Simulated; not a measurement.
**Mo started on a Cd site in zincblende CdS, 64 atoms, charge 0**

All numbers come from an electronic-structure code (PAW, plane waves, no spin–orbit coupling) at the single k point (¼, ¼, ¼) without its symmetry partners. The atoms were relaxed with PBEsol in a fixed cell; other functionals are single points on those atoms unless said otherwise. The valence top and gap of the host come from its small cell on a dense mesh, with the band extrema sought between the mesh points, lined up by the mean potential, PBEsol gap 1.01 eV, HSE06 gap 2.17 eV.

Cell: a = 11.649 Å, b = 11.649 Å, c = 11.649 Å, α = 90.00°, β = 90.00°, γ = 90.00°.

Nearest atoms after relaxation, from the placed atom (for vacancies from the middle of the vacant sites): S at 2.32 Å, S at 2.32 Å, S at 2.32 Å, S at 2.33 Å.

Chemical potentials μ are those of reference phases of the elements at zero temperature by the same functional (the usual solids, diamond for C, grey Sn, and the molecules H2, N2, O2, F2, Cl2, Br2 and S8).

| functional | E(defect) − E(host) − Σ nμ + q·E_VBM (eV) | monopole (eV) | alignment (eV) | formation energy at E_F = VBM (eV) | moment (μB) | wall time, shared host |
| --- | --- | --- | --- | --- | --- | --- |
| PBEsol | 3.19 | 0.00 | 0.00 | 3.19 | 0 (no spin) | 5.4 s on NVIDIA GB200 (relaxation) |
| HSE06 | 3.03 | 0.00 | 0.00 | 3.03 | 0 (no spin) | 34 s on NVIDIA GB200 |

HSE06 one-electron levels near the gap (the ten most localised at most), from the host's valence top:

```tsv
level (eV)	spin	filling	atoms sharing it	element of the atom with most weight
-0.24	both	2.00	40.9	spread
-0.24	both	2.00	41.0	spread
1.95	both	2.00	2.7	Mo
1.95	both	2.00	2.7	Mo
```

The charge may sit partly in a band of the host, at the cell's one k point and not at the band edge; then the formation energy is too high and the charge correction doesn't apply as it stands.

The runs had no spin polarisation though PBEsol leaves holes or close levels at the Fermi level; a state of higher spin may be lower.

All elements are taken at their own reference at once; growth conditions shift these energies, within the limits that competing phases set.

One k point and a cell of this size can leave errors of several tenths of an eV in such numbers.
